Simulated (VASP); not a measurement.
Runs of VASP 6.6.1 on CrF2. It takes space group Fm-3m (No. 225, cubic). Conventional cell: a = 5.105 Å, b = 5.105 Å, c = 5.105 Å, α = 90.00°, β = 90.00°, γ = 90.00°. Around Cr (site symmetry m-3m) lie 8 F at 2.21 Å. Around F (site symmetry -43m) lie 4 Cr at 2.21 Å. Measurements of this composition are mostly on another form, of space group No. 14.

| screening parameter | gap on the mesh (eV) | pressure (GPa) | moment (μB) |
| --- | --- | --- | --- |
| 0.2 | 0.67 | (b) | 4.00 |
| 0.3 | 0.46 | (c) | 4.00 |
| 0.15 | (a) | 5.1 | 4.00 |
| 0.1 | 0.98 | 5.0 | 4.00 |

Alike in all rows: task single point; level HSE(alpha, omega); potentials or basis VASP PAW PBE potentials, release 64 (Cr_pv, F); spin collinear, ferromagnetic start; cell as given; k mesh 5 × 5 × 5; cutoff (eV) 520; smearing fermi-dirac 0.05 eV; the mesh is coarse, so values aren't converged.

Problem. Fill in the values left out.

Solution. (a) 0.80; (b) 5.2; (c) 5.4.

Caveats: all runs use coarse meshes; the PAW data sets were made with another functional, which shifts forces and pressure a little; an odd mesh through Γ misses points on the zone boundary, where band edges often lie; a cell with one magnetic atom can't hold antiferromagnetic order, which such compounds often take.

Time and hardware: 4 timed runs behind this (HSE(alpha single point; inputs of 3 atoms) needed 31 to 33 min of wall time each, on one MPI rank of Intel Xeon 6975P-C (Granite Rapids). Launch command: `mpirun -np 1 vasp_std > vasp.out`. The hosts were shared, so the times are rough.
